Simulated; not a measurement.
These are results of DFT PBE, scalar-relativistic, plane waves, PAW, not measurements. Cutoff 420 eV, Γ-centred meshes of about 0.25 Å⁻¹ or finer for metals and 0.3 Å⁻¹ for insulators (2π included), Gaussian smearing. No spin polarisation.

These are static total energies at zero pressure.

Two relaxed structures of Ta5Cu:

A.

Space group P4/mmm (No. 123). a = 3.322 Å, b = 3.322 Å, c = 9.390 Å, α = 90.00°, β = 90.00°, γ = 90.00°
```
atom  site  symmetry       x       y       z
  Ta    2h       4mm  0.5000  0.5000  0.1553
  Ta    2g       4mm  0.0000  0.0000  0.3246
  Ta    1d     4/mmm  0.5000  0.5000  0.5000
  Cu    1a     4/mmm  0.0000  0.0000  0.0000
```

B.

Space group P4/nmm:1 (No. 129). a = 3.301 Å, b = 3.301 Å, c = 19.072 Å, α = 90.00°, β = 90.00°, γ = 90.00°
```
atom  site  symmetry       x       y       z
  Ta    2c       4mm  0.0000  0.5000  0.1087
  Ta    2c       4mm  0.5000  0.0000  0.1931
  Ta    2c       4mm  0.5000  0.0000  0.7207
  Ta    2c       4mm  0.0000  0.5000  0.6312
  Ta    2c       4mm  0.5000  0.0000  0.5436
  Cu    2c       4mm  0.5000  0.0000  0.0328
```

**Question.** Which is lower in energy, and by how much?

**Answer.** B is lower, by 38 meV/atom. A has Ta and Cu ordered on bcc sites, space group P4/mmm (No. 123), 17.3 Å³/atom and no gap on its mesh; B has space group P4/nmm (No. 129), 17.3 Å³/atom and no gap. Counting all near atoms (those within 1.25 times the shortest distance at each site; a plus sign parts nearer from farther groups; a slash parts the counts of unlike sites), A has Ta 14/8+6/9+5, Cu 8+6 and B has Ta 14/8+6/9+5, Cu 9+5. Both come from trial cells of a structure search.

Spin–orbit coupling, which can matter for Ta, is left out. With atoms moved at random, B came back. A had no clear such test and can be a saddle point.

Of two of the runs behind this (PBE cell relaxation; inputs of 6 to 12 atoms), the shorter took 3.5 min of wall time and the longer 7.6 min, on one thread of Intel Xeon at 2.5 GHz (Skylake/Cascade Lake). Launch command: `dft run input.yaml --threads 1 --pin off --max-ram 2560MiB --backend cpu --events-out ev --progress --plain --runs-dir out`. The hosts were shared with other jobs. The program was a development build.
